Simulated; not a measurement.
Kick test of a cell of Al6NiPd5

The cell was found from a structure generator's guess, not taken from experiment.

Level of theory: DFT PBE, scalar-relativistic, plane waves, PAW. Plane waves to 420 eV, a k mesh through Γ of 10×10×4 on the computed 12-atom cell and Gaussian smearing (0.10 eV); no spin polarisation.

The cell below (12 atoms, space group P4/mmm (No. 123)) is relaxed within its symmetry.

```
Al Ni Pd
1.0
     4.29731    0.00000    0.00000
     0.00000    4.29731    0.00000
     0.00000    0.00000    9.21502
Al Ni Pd
6 1 5
Direct
  0.00000 0.50000 0.65923
  0.00000 0.50000 0.00000
  0.00000 0.50000 0.34077
  0.50000 0.00000 0.65923
  0.50000 0.00000 0.00000
  0.50000 0.00000 0.34077
  0.50000 0.50000 0.50000
  0.00000 0.00000 0.83236
  0.00000 0.00000 0.16764
  0.00000 0.00000 0.50000
  0.50000 0.50000 0.82768
  0.50000 0.50000 0.17232
```

For the test it was strained at random (σ = 1.5 % a component), the atoms were moved at random (σ = 0.15 Å), and all was relaxed again on a coarse 6×6×4 mesh (in the run’s order of axes) with 0.20 eV smearing, with no symmetry imposed.

Trial moments died out on the coarse mesh, so the last step has no spin; another magnetic start might hold.

Task: What happens?

Result: It returns, within 1 meV/atom of the unmoved cell on that mesh and with the same symmetry when read at 0.1 Å (Cmmm at 0.01 Å, so small strains and shifts remain). So it is stable against the distortions that fit this cell and that this random move excites. Modes that don't fit the cell aren't tested.

Wall times with 12 atoms in the input, where recorded: PBE single point (2 runs), 16 to 27 s each; PBE cell relaxation (2 runs), 3 to 5 min each. They ran on 4 threads of AMD EPYC (Zen 3). Launch command: `dft run input.yaml --threads 4 --pin off --max-ram 8192MiB --backend cpu --events-out ev --progress --plain --runs-dir out`. This isn't a like-for-like benchmark. The hosts were shared with other jobs. The program was a development build.
